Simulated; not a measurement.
The elements of this relaxed trial crystal are hidden behind letters.

```
lattice vectors (Å)
   3.2219    0.0000    0.0000
  -1.6109    2.7902    0.0000
   0.0000    0.0000   15.9075
fractional positions
X 0.6667 0.3333 0.5024
Z 0.3333 0.6667 0.0015
Z 0.3333 0.6667 0.3383
Z 0.3333 0.6667 0.6651
Z 0.6667 0.3333 0.1698
Z 0.6667 0.3333 0.8333
Q 0.3333 0.6667 0.1273
Q 0.3333 0.6667 0.4650
Q 0.3333 0.6667 0.7908
Q 0.6667 0.3333 0.2956
Q 0.6667 0.3333 0.6219
Q 0.6667 0.3333 0.9591
```

These are results of DFT PBE, scalar-relativistic, plane waves, PAW, not measurements. Plane waves to 420 eV, a 12×12×2 mesh through Γ for the 12-atom cell and 0.02 eV Gaussian smearing; no spin polarisation.

```
Space group                                 : P3m1 (No. 156)
Conventional cell                           : a = 3.222 Å, c = 15.908 Å
Volume per atom                             : 11.92 Å³
Density                                     : 5.38 g/cm³
Formation energy                            : +0.348 eV/atom
Gap on the 12×12×2 mesh of the 12-atom cell : 2.14 eV
```

Energies are uncorrected and count from the elements' standard states at the same level.

Q: X is a p-block element of period 3, Z is a p-block element of period 4 and Q is a p-block element of period 2. Which elements are they?

A: X = Si, Z = Ge, Q = C, so the formula is SiGe5C6. Density times volume gives a mean mass of 5.38 × 11.92/1.6605 = 38.6 u per atom, and this set has 38.6 u. Si is surrounded by 4 C at 1.90–1.95 Å; Ge on its first site has 4 C at 1.98–2.00 Å; C on its first site has 4 Ge at 1.98–2.00 Å; 9 more sites not described. Other sets within the hints have nearly the same mass, so mass alone doesn't settle it; this one was computed.

Kohn–Sham gaps at this level usually fall short of measured ones. Symmetry constrained the relaxation, so the result can be a saddle point.

Wall-clock times with 12 atoms in the input, where recorded: PBE single point, 7.4 s; PBE cell relaxation (2 runs), 52 s to 2.6 min each. They ran on one thread of Arm Neoverse V1. Launch command: `dft run input.yaml --threads 1 --pin off --max-ram 2560MiB --backend cpu --events-out ev --progress --plain --runs-dir out`. This isn't a like-for-like benchmark. The hosts were shared, so the times are rough. The program was a development build.
